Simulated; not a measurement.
A free-standing Janus 1T monolayer of PdSeTe was relaxed with 4 functionals in a plane-wave code, cell and atoms free, the symmetry of the start kept (meshes: PBE 6×6×1, r2SCAN 12×12×1, PBEsol 12×12×1, LDA 12×12×1). The cell comes from a prototype generator: it can be a known phase or a hypothetical one. Spin polarisation is off.

The LDA result:
```xyz
3
Lattice="3.7918 0.0000 0.0000 -1.8959 3.2838 0.0000 0.0000 0.0000 30.3684" Properties=species:S:1:pos:R:3 pbc="T T F"
Pd    0.0000    0.0000    9.0492
Se    0.0000    2.1892   10.3001
Te    1.8959    1.0946    7.6507
```
Two periodic directions, a and b.

The sheet's in-plane cell has a = 3.792 Å, b = 3.792 Å (γ = 120.0°), and its outermost atoms lie 2.65 Å apart along the normal. Pd is surrounded by 3 Se at 2.52 Å and 3 Te at 2.60 Å; Se is surrounded by 3 Pd at 2.52 Å; Te is surrounded by 3 Pd at 2.60 Å.

Task: How does the cell change with PBEsol?

Result: a = 3.827 Å; the area differs by +1.8 % from LDA's. Pd has 3 Se at 2.54 Å and 3 Te at 2.62 Å; Se has 3 Pd at 2.54 Å; Te has 3 Pd at 2.62 Å.

Task: What lattice does r2SCAN give?

Result: a = 3.843 Å; the area differs by +2.7 % from LDA's. Around Pd lie 3 Se at 2.57 Å and 3 Te at 2.64 Å; around Se lie 3 Pd at 2.57 Å; around Te lie 3 Pd at 2.64 Å.

Task: Held at the r2SCAN cell, what mean stress does LDA find, and does its sign point to its own minimum?

Result: Yes. LDA -2.55 N/m, and its relaxed area is -2.6 % from r2SCAN's. Compression counts positive, so a positive stress asks for a larger cell.

Wall times with 3 atoms in the input: LDA single point, 8.8 s; PBE band structure, 13 s; PBE relaxation, 18 s; PBEsol relaxation, 41 s; LDA relaxation, 47 s; r2SCAN relaxation, 90 s. They ran on 4 threads of Arm Neoverse V1. Launch command: `dft run input.yaml --threads 4 --pin off --max-ram 5529MiB --backend cpu --events-out ev --progress --plain --runs-dir out`. This isn't a like-for-like benchmark. The hosts were shared with other jobs. The program was a development build.
